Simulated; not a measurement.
Free-standing sheet of LaSBr, relaxed with PBE+D3(BJ):

```
CELL_PARAMETERS angstrom
4.15074 0.00000 0.00000
-2.07537 3.59464 0.00000
0.00000 0.00000 32.00000
ATOMIC_POSITIONS crystal
La 0.00000 0.00000 0.50707
S 0.33333 0.66667 0.55038
Br 0.33333 0.66667 0.44256
```

All runs: unnamed code, plane waves and PAW. First level: PBE+D3(BJ), scalar-relativistic. Plane waves to 420 eV, a k mesh through Γ of 6×6×1 on the computed 3-atom cell and Gaussian smearing (0.02 eV); no spin polarisation. No periodic images along c.

| Quantity | Value |
| --- | --- |
| Band gap on the sampled k points | 2.68 eV |
| Least direct gap | 2.69 eV (nearly direct) |
| Ionisation potential from the Kohn-Sham band edge | 7.30 eV (top face), 6.80 eV (bottom face) |
| Electron affinity from the Kohn-Sham band edge | 4.61 eV (top face), 4.12 eV (bottom face) |

Task: What does PBE+D3(BJ) with spin-orbit coupling give at the same atoms (6×6×1 mesh, 420 eV)?

Result: Band gap on the sampled k points 2.66 eV; least direct gap 2.66 eV (the gap is direct); ionisation potential from the Kohn-Sham band edge 7.28 eV (top face), 6.78 eV (bottom face); electron affinity from the Kohn-Sham band edge 4.63 eV (top face), 4.12 eV (bottom face).

Empty f levels come out too low without a Hubbard U and can form the conduction band's edge or flat bands above it. The sheet is a generated trial structure of the 1H type, which may not exist.

Spin-orbit coupling narrows the gap by 0.03 eV: against the vacuum the valence top moves by +0.01 eV and the conduction bottom by -0.01 eV.

Wall times with 3 atoms in the input: PBE+D3(BJ) single point, 20 s; PBE+D3(BJ) single point with spin-orbit coupling, 59 s. They ran on 2 threads of Intel Xeon Platinum 8488C (Sapphire Rapids). Launch command: `dft run input.yaml --threads 2 --pin off --max-ram 5632MiB --backend cpu --events-out ev --progress --plain --runs-dir out`. This isn't a like-for-like benchmark. The hosts were shared with other jobs. The program was a development build.
